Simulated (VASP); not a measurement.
# Zn2SnN2 (P1) in VASP: relaxation of cell and atoms with PBE

Aim: the relaxation of cell and atoms of Zn2SnN2 with PBE.

All numbers are computed with VASP 6.6.1; they aren't measurements. Logs are shortened: lines on timing, memory, paths and dates and some standing lists are left out, and cuts for length are marked.

### Step 1. The crystal as given

The typed cell holds 5 atoms: a = 3.244 Å, b = 3.437 Å, c = 7.853 Å, α = 89.61°, β = 87.83°, γ = 61.91°.

The cell was built by a generator and needn't be a form met in nature.

### Step 2. Relaxation of cell and atoms, PBE

File INCAR:

```
PREC = Accurate
ENCUT = 520
EDIFF = 1E-6
ISMEAR = 0
SIGMA = 0.1
LREAL = F
LASPH = T
NELM = 120
ALGO = Normal
ISIF = 3
LWAVE = F
LCHARG = F
GGA = PE
IBRION = 2
NSW = 90
EDIFFG = -0.01
KPAR = 4
```

File KPOINTS:

```
Automatic mesh
0
Gamma
  10 10 4
```

File POSCAR:

```
Zn2SnN2
1.0
    3.2438128000      0.0000000000      0.0000000000
    1.6186743800      3.0324951700      0.0000000000
    0.2980048700     -0.0979940600      7.8465091500
Zn Sn N
2 1 2
Direct
    0.6374017100      0.7720688200      0.3257697700
    0.2851457700      0.4285291100      0.6059708600
    0.0253664700      0.8957618000      0.9367713700
    0.3143839000      0.4119587100      0.3612633300
    0.7376667900      0.4933192100      0.7730894500
```

Potentials or basis: VASP PAW PBE potentials, release 64 (Zn, Sn_d, N).

Run with:

```bash
$ cat potpaw_PBE.64/Zn/POTCAR potpaw_PBE.64/Sn_d/POTCAR potpaw_PBE.64/N/POTCAR > POTCAR
$ mpirun -np 4 vasp_std > vasp.out
```

OUTCAR:

```text
PREC = Accurate
   ENCUT = 520
   EDIFF = 1E-6
   ISMEAR = 0
   LREAL = F
   LASPH = T
   NELM = 120
   ISIF = 3
   GGA = PE
   IBRION = 2
   NSW = 90
   EDIFFG = -0.01

 ion  position               nearest neighbor table
   1  0.637  0.772  0.326-   4 1.96   4 1.98   4 1.98   2 2.93   2 2.94   2 2.95   3 3.36
   2  0.285  0.429  0.606-   4 1.92   5 2.09   5 2.09   1 2.93   1 2.94   3 2.94   1 2.95
   3  0.025  0.896  0.937-   5 2.23   5 2.39   5 2.40   2 2.94   1 3.36
   4  0.314  0.412  0.361-   2 1.92   1 1.96   1 1.98   1 1.98
   5  0.738  0.493  0.773-   2 2.09   2 2.09   3 2.23   3 2.39   3 2.40

  Warning from LATTYP: Got some problem with cell dimensions!
  Tried to take original basis but could not verify dimensions!
  LATTYP: Found a triclinic cell.
 ALAT       =    14.0581955845
 B/A-ratio  =     0.6156514206
 C/A-ratio  =     1.1367375468
 COS(alpha) =     0.0018745407
 COS(beta)  =     0.5775296514
 COS(gamma) =     0.8164851871

  Lattice vectors:

 A1 = ( -10.0229792300,  -5.9669962800,  -7.8465091500)
 A2 = (  -8.1062999800,  -3.0324951700,   0.0000000000)
 A3 = (   1.0291286800,  -2.8365070500, -15.6930183000)

Analysis of symmetry for initial positions (statically):
=====================================================================
 Subroutine PRICEL returns:
 Original cell was already a primitive cell.

 Routine SETGRP: Setting up the symmetry group for a
 triclinic supercell.

 Subroutine GETGRP returns: Found  1 space group operations
 (whereof  1 operations were pure point group operations)
 out of a pool of  2 trial point group operations.

The static configuration has the point symmetry C_1 .

Analysis of symmetry for dynamics (positions and initial velocities):
=====================================================================
 Subroutine PRICEL returns:
 Original cell was already a primitive cell.

 Routine SETGRP: Setting up the symmetry group for a
 triclinic supercell.

 Subroutine GETGRP returns: Found  1 space group operations
 (whereof  1 operations were pure point group operations)
 out of a pool of  2 trial point group operations.

The dynamic configuration has the point symmetry C_1 .

 Subroutine INISYM returns: Found  1 space group operations
 (whereof  1 operations are pure point group operations),
 and found     1 'primitive' translations

----------------------------------------------------------------------------------------

                                     Primitive cell

  volume of cell :      77.1849

  direct lattice vectors                    reciprocal lattice vectors
     3.243812800  0.000000000  0.000000000     0.308279195 -0.164552162 -0.013763297
     1.618674380  3.032495170  0.000000000     0.000000000  0.329761449  0.004118349
     0.298004870 -0.097994060  7.846509150     0.000000000  0.000000000  0.127445209

  length of vectors
     3.243812800  3.437460357  7.852777571     0.349718322  0.329787164  0.127445209

  position of ions in fractional coordinates (direct lattice)
     0.637401710  0.772068820  0.325769770
     0.285145770  0.428529110  0.605970860
     0.025366470  0.895761800  0.936771370
     0.314383900  0.411958710  0.361263330
     0.737666790  0.493319210  0.773089450

  ion indices of the primitive-cell ions
   primitive index   ion index
                 1           1
                 2           2
                 3           3
                 4           4
                 5           5

----------------------------------------------------------------------------------------

 KPOINTS: Automatic mesh

Automatic generation of k-mesh.
 Grid dimensions read from file:
 generate k-points for:   10   10    4

 Generating k-lattice:

  Cartesian coordinates                     Fractional coordinates (reciprocal lattice)
     0.030827920 -0.016455216 -0.001376330     0.100000000  0.000000000  0.000000000
     0.000000000  0.032976145  0.000411835     0.000000000  0.100000000  0.000000000
     0.000000000  0.000000000  0.031861302     0.000000000  0.000000000  0.250000000

  Length of vectors
     0.034971832  0.032978716  0.031861302

  Shift w.r.t. Gamma in fractional coordinates (k-lattice)
     0.000000000  0.000000000  0.000000000

 Subroutine IBZKPT returns following result:
 ===========================================

 Found    204 irreducible k-points:

 Following reciprocal coordinates:
            Coordinates               Weight
  0.000000  0.000000  0.000000      1.000000
  0.100000  0.000000  0.000000      2.000000
  0.200000  0.000000  0.000000      2.000000
  0.300000 -0.000000  0.000000      2.000000
  0.400000 -0.000000  0.000000      2.000000
  0.500000 -0.000000  0.000000      1.000000
[... 16 lines left out ...]
 -0.400000  0.200000 -0.000000      2.000000
 -0.300000  0.200000 -0.000000      2.000000
 [... further k-points ...]
   k-points           NKPTS =    204   k-points in BZ     NKDIM =    204   number of bands    NBANDS=     28
   number of dos      NEDOS =    301   number of ions     NIONS =      5
   total plane-waves  NPLWV =  40320
   dimension x,y,z NGX =    24 NGY =   28 NGZ =   60
   dimension x,y,z NGXF=    48 NGYF=   56 NGZF=  120
   ions per type =               2   1   2
   NGX,Y,Z   is equivalent  to a cutoff of  12.30, 13.54, 12.70 a.u.
   NGXF,Y,Z  is equivalent  to a cutoff of  24.60, 27.08, 25.40 a.u.
 SYSTEM =  unknown system
   PREC   = accura    normal or accurate (medium, high low for compatibility)
   ISTART =      0    job   : 0-new  1-cont  2-samecut
   ICHARG =      2    charge: 1-file 2-atom 10-const
   ISPIN  =      1    spin polarized calculation?
   LNONCOLLINEAR =      F non collinear calculations
   LSORBIT =      F    spin-orbit coupling
   LASPH  =      T    aspherical Exc in radial PAW
   ENCUT  =  520.0 eV  38.22 Ry    6.18 a.u.   6.03  6.39 14.60*2*pi/ulx,y,z
   NELM   =    120;   NELMIN=  2; NELMDL= -5     # of ELM steps
   EDIFF  = 0.1E-05   stopping-criterion for ELM
   LREAL  =      F    real-space projection
   EDIFFG = -.1E-01   stopping-criterion for IOM
   NSW    =     90    number of steps for IOM
   IBRION =      2    ionic relax: 0-MD 1-quasi-New 2-CG
   NFREE  =      1    steps in history (QN), initial steepest desc. (CG)
   ISIF   =      3    stress and relaxation
   ISYM   =      2    0-nonsym 1-usesym 2-fastsym
   POTIM  = 0.5000    time-step for ionic-motion
   TEBEG  =    0.0;   TEEND  =   0.0 temperature during run
   PSTRESS=    0.0 pullay stress
   NELECT =      48.0000    total number of electrons
   NUPDOWN=      -1.0000    fix difference up-down
   EMIN   =  10.00;   EMAX   =-10.00  energy-range for DOS
   EFERMI =   0.00;   METHOD = LEGACY
   ISMEAR =     0;   SIGMA  =   0.10  broadening in eV -4-tet -1-fermi 0-gaus
   EFERMI_NEDOS =   21; number of points for ismear=-14 and -15
   IALGO  =     38    algorithm
   IMIX   =      4    mixing-type and parameters
     AMIX     =   0.40;   BMIX     =  1.00
     AMIX_MAG =   1.60;   BMIX_MAG =  1.00
  volume/ion in A,a.u.               =      15.44       104.17
  Fermi-wavevector in a.u.,A,eV,Ry     =   1.397369  2.640645 26.567283  1.952640
  Thomas-Fermi vector in A             =   2.520632
   LORBIT       =      0    0 simple, 1 ext, 2 COOP (PROOUT), +10 PAW based schemes
   GGA     = PE    functional components
   LHFCALC =     F    Hartree Fock is set to
   AEXX    =    0.0000 exact exchange contribution
   IVDW    =     0    specifies the selected vdW correction
   LEPSILON=     F    determine dielectric tensor
   LRPA    =     F    only Hartree local field effects (RPA)
 conjugate gradient relaxation of ions
 non-spin polarized calculation
 Gauss-broadening in eV      SIGMA  =   0.10
  energy-cutoff  :      520.00
  volume of cell :       77.18
 maximum number of plane-waves:      2100
   NGX = 13   NGY = 13   NGZ = 29

--------------------------------------- Ionic step        1  -------------------------------------------

 number of electron      48.0000001 magnetization

 Free energy of the ion-electron system (eV)
  ---------------------------------------------------
  ext. energy  EPLUGINS =         0.00000000
  ---------------------------------------------------
  free energy    TOTEN  =       -21.43747623 eV

  energy without entropy =      -21.43242215  energy(sigma->0) =      -21.43494919

------------------------ aborting loop because EDIFF is reached ----------------------------------------

  FORCE on cell =-STRESS in cart. coord.  units (eV):
  Direction    XX          YY          ZZ          XY          YZ          ZX
  --------------------------------------------------------------------------------------
  -------------------------------------------------------------------------------------
  Total        0.1521150      0.0710336      0.8191332     -0.0055242     -0.0446968      0.0536822
  in kB        3.1575500      1.4744911     17.0032803     -0.1146687     -0.9277998      1.1143161
  external PRESSURE =       7.2117738 kB  Pullay stress =       0.0000000 kB
[... 98 lines left out ...]
  FREE ENERGIE OF THE ION-ELECTRON SYSTEM (eV)
  ---------------------------------------------------
  free  energy   TOTEN  =       -21.4409737297 eV

  energy  without entropy=      -21.4358435561  energy(sigma->0) =      -21.43840864

[... ionic steps 4 to 85 ...]

--------------------------------------- Ionic step       86  -------------------------------------------

 number of electron      47.9999994 magnetization

------------------------ aborting loop because EDIFF is reached ----------------------------------------
[... 73 lines left out ...]
--------------------------------------- Ionic step       88  -------------------------------------------

 number of electron      47.9999994 magnetization

 Free energy of the ion-electron system (eV)
  ---------------------------------------------------
  ext. energy  EPLUGINS =         0.00000000
  ---------------------------------------------------
  free energy    TOTEN  =       -21.48718071 eV

  energy without entropy =      -21.48229436  energy(sigma->0) =      -21.48473753

 E-fermi :   4.5426     XC(G=0): -10.5194

 val. band max:        4.5182241841   @ k =   0.1000   0.1000   0.2500
 cond. band min:       4.5505795443   @ k =   0.1000   0.0000   0.2500
 fundamental gap:      0.0323553601
 Fermi energy:         4.5426345457

 k-point     1 :       0.0000    0.0000    0.0000
  band No.  band energies     occupation
      1     -17.5712      2.00000
      2     -17.4933      2.00000
      3     -17.4537      2.00000
      4     -17.3663      2.00000
      5     -17.3638      2.00000
      6     -11.5208      2.00000
[... 733 lines left out ...]
     27       7.7110      0.00000
     28       8.7862      0.00000

 [... further k-points ...]

------------------------ aborting loop because EDIFF is reached ----------------------------------------

  FORCE on cell =-STRESS in cart. coord.  units (eV):
  Direction    XX          YY          ZZ          XY          YZ          ZX
  --------------------------------------------------------------------------------------
  -------------------------------------------------------------------------------------
  Total        0.0083754      0.0067705      0.0149101      0.0077331     -0.0080340      0.0001694
  in kB        0.1716372      0.1387487      0.3055549      0.1584751     -0.1646421      0.0034707
  external PRESSURE =       0.2053136 kB  Pullay stress =       0.0000000 kB
[... 20 lines left out ...]
  FREE ENERGIE OF THE ION-ELECTRON SYSTEM (eV)
  ---------------------------------------------------
  free  energy   TOTEN  =       -21.4871807080 eV

  energy  without entropy=      -21.4822943555  energy(sigma->0) =      -21.48473753

 reached required accuracy - stopping structural energy minimisation
```

It took 51 min on 4 MPI ranks of Intel Xeon 6975P-C (Granite Rapids), shared host; peak memory 0.54 GiB.

What came out:

```yaml
Free_energy: -21.4872 eV
Relaxed_volume: 15.64 Å³/atom
Relaxed_cell: a = 3.248 Å, b = 3.430 Å, c = 8.110 Å, α = 84.06°, β = 79.07°, γ = 61.83°
Space_group_after_relaxing_to_0.05_Å: P1 (No. 1)
Energy_gained_by_relaxing: 9.9 meV/atom
Ionic_steps: 88
Pressure_after_relaxing: 0.0 GPa
Largest_force_after_relaxing: 0.009 eV/Å
Band_gap_on_the_k_mesh: none (metal or under the smearing width)
```

Forces on the atoms (eV/Å):
```
Zn   0.000  0.003  0.000
Zn   0.007  0.002 -0.001
Sn  -0.003 -0.004  0.007
N   -0.002 -0.002 -0.002
N   -0.002  0.001 -0.004
```

The path:
```
step  energy change (eV)  largest force (eV/Å)  pressure (GPa)  volume (Å³)
   1              0.0000                0.0657            0.72        77.18
   4             -0.0059                0.1084           -0.07        77.98
   7             -0.0095                0.0969           -0.06        78.71
  10             -0.0129                0.1107            0.06        79.01
  13             -0.0142                0.0457            0.03        79.33
  16             -0.0145                0.0628           -0.13        79.57
  19             -0.0155                0.0502            0.10        79.71
  22             -0.0169                0.0355           -0.05        80.04
  25             -0.0178                0.0930            0.04        80.10
  28             -0.0184                0.1069            0.06        80.16
  31             -0.0219                0.1015           -0.14        80.57
  34             -0.0229                0.1298           -0.23        80.75
  37             -0.0258                0.2515            0.21        80.51
  40             -0.0314                0.1389           -0.38        80.63
  43             -0.0409                0.0985            0.36        79.37
  46             -0.0445                0.0631           -0.17        79.32
  49             -0.0458                0.0735           -0.15        79.12
  52             -0.0467                0.0749            0.00        78.75
  55             -0.0479                0.0367            0.03        78.32
  58             -0.0482                0.0238           -0.04        78.24
  61             -0.0485                0.0259            0.00        78.20
  64             -0.0489                0.0258            0.01        78.11
  67             -0.0492                0.0171            0.07        77.93
  70             -0.0493                0.0239           -0.06        78.01
  73             -0.0495                0.0149           -0.01        78.03
  76             -0.0496                0.0171            0.02        78.10
  79             -0.0496                0.0149           -0.01        78.15
  82             -0.0497                0.0147            0.00        78.18
  85             -0.0497                0.0159           -0.03        78.19
  88             -0.0497                0.0087            0.02        78.18
```

Final structure:
```cif
data_structure
_symmetry_space_group_name_H-M 'P 1'
_symmetry_Int_Tables_number 1
_cell_length_a 3.2480
_cell_length_b 3.4295
_cell_length_c 8.1101
_cell_angle_alpha 84.060
_cell_angle_beta 79.066
_cell_angle_gamma 61.827
_cell_volume 78.18
loop_
_atom_site_label
_atom_site_type_symbol
_atom_site_fract_x
_atom_site_fract_y
_atom_site_fract_z
_atom_site_occupancy
Zn1 Zn 0.73533 0.79594 0.32409 1
Zn2 Zn 0.27976 0.43326 0.60439 1
Sn1 Sn 0.91138 0.85933 0.93367 1
N1 N 0.39567 0.43594 0.36470 1
N2 N 0.67783 0.47717 0.77602 1
```

Levels at points of the mesh, in eV from the Fermi level:
| k point | band 20 | band 21 | band 22 | band 23 | band 24 | band 25 | band 26 | band 27 | band 28 |
| --- | --- | --- | --- | --- | --- | --- | --- | --- | --- |
| (0.00, 0.00, 0.00) | -2.98 | -2.39 | -1.98 | -0.15 | 0.42 | 0.76 | 1.95 | 5.54 | 6.18 |
| (0.50, 0.00, 0.00) | -4.37 | -3.44 | -2.37 | -2.06 | -1.67 | -0.28 | 2.40 | 3.60 | 4.47 |
| (0.00, 0.50, 0.00) | -4.56 | -3.04 | -2.76 | -2.01 | -1.09 | -0.05 | 2.48 | 3.29 | 4.94 |
| (0.50, 0.50, 0.00) | -3.96 | -3.64 | -2.93 | -1.68 | -1.52 | -0.20 | 2.19 | 3.42 | 4.44 |
| (0.00, 0.00, 0.50) | -2.38 | -1.98 | -1.53 | -0.36 | -0.14 | 0.43 | 2.79 | 4.65 | 6.28 |
| (0.50, 0.00, 0.50) | -3.92 | -3.62 | -2.91 | -1.67 | -1.58 | -0.24 | 2.20 | 3.53 | 4.42 |
| (0.00, 0.50, 0.50) | -4.48 | -2.84 | -2.78 | -1.86 | -1.05 | 0.49 | 1.04 | 3.39 | 5.08 |
| (0.50, 0.50, 0.50) | -4.33 | -3.44 | -2.32 | -2.12 | -1.68 | -0.33 | 2.49 | 3.63 | 4.42 |
